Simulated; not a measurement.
What DFT gives for Cs2HgO

```
Hg O Cs
1.0
     0.04117    4.15286   -0.03701
     4.06792    0.04117   -0.00479
     2.06279    2.16068   -7.23288
Hg O Cs
1 1 2
Direct
  0.01718 0.01472 0.00141
  0.13467 0.14554 0.73166
  0.33084 0.33009 0.33548
  0.67432 0.67686 0.65611
```

Method: r2SCAN, no spin polarisation; PAW, plane waves to 500 eV, 5×5×3 (shifted by 0.5, 0.5, 0.5 steps) mesh, gaussian occupations (width 0.0906 eV), atoms fixed.

Where is the largest force?

The largest is on Hg1: 3.38 eV/Å, components (-0.05, 0.04, -3.38). It makes 178° with the line to a nearest neighbour, O2 at 1.95 Å, pointing away from it.

What is the band gap?

The gap on the k mesh is 1.46 eV; the mesh may miss the band edges, so the true gap of this level can be smaller.

What does the stress say?

The pressure is 5.3 GPa (compression positive), so with the atoms held at these fractions the cell would first expand; the forces are large, so a full relaxation may end otherwise. The principal stresses 2.9, 3.8, 9.3 GPa differ, so its shape would change too.

Describe some of the short contacts.

Hg–O at 1.95 Å: least valence density 0.99 e/Å³ and ELF 0.26 there. Cs–O at 2.86 Å: least valence density 0.17 e/Å³ and ELF 0.09 there, a closed-shell (ionic or weak) contact. These are pseudo-fields; inside the PAW spheres they differ from the all-electron ones.

Origin: a cell with a point defect, so it need not be a known compound. Caveats: an odd or shifted mesh can miss the band edges, so this level's true gap may be smaller; no spin-orbit coupling, which can shift this gap by tenths of an eV; atoms or cell far from equilibrium.

The run behind this (4 atoms in its input) needed 64 s of wall time on 2 threads (processor not recorded). The program was a development build.
